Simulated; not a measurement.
Theory: DFT PBE, scalar-relativistic, plane waves, PAW. All cells share a 420 eV cutoff and Γ-centred k meshes spaced at most about 0.3 Å⁻¹ (about 0.25 or finer for metals, 2π included). No spin polarisation.

All energies are static (0 K, no zero-point motion).

Two relaxed structures of Tl2Se:

A.

Space group P-3m1 (No. 164). a = 4.506 Å, b = 4.506 Å, c = 6.035 Å, α = 90.00°, β = 90.00°, γ = 120.00°
```csv
atom,site,symmetry,x,y,z
Tl,2d,3m.,0.3333,0.6667,0.2732
Se,1a,-3m.,0.0000,0.0000,0.0000
```

B.

Space group P6_3/mmc (No. 194). a = 4.308 Å, b = 4.308 Å, c = 13.264 Å, α = 90.00°, β = 90.00°, γ = 120.00°
| atom | site | symmetry | x | y | z |
| --- | --- | --- | --- | --- | --- |
| Tl | 4f | 3m. | 0.3333 | 0.6667 | 0.3862 |
| Se | 2b | -6m2 | 0.0000 | 0.0000 | 0.2500 |

Question: Which form is favoured at zero pressure, and by what margin per atom?

Answer: They are level within the accuracy (under 1 meV/atom apart). A has the anti-cadmium iodide type, space group P-3m1 (No. 164), 35.4 Å³/atom and no gap on its mesh; B has space group P6_3/mmc (No. 194), 35.5 Å³/atom and no gap. In A, Tl has 3 Se at 3.08 Å; around Se lie 6 Tl at 3.08 Å. In B, Tl is surrounded by 3 Se at 3.07 Å; Se is surrounded by 6 Tl at 3.07 Å. Both come from invented guesses.

For metals, differences of a few meV/atom aren't resolved. No dispersion correction is applied, so the spacing and binding between layers, chains or molecules are poorly described (P-3m1, P6_3/mmc), and this can change margins and order among such cells. These runs have no spin–orbit coupling, which can matter for Tl. The zero gap of P-3m1, P6_3/mmc may come from the functional, which often closes small gaps. Cells relaxed within their symmetry can be saddle points.
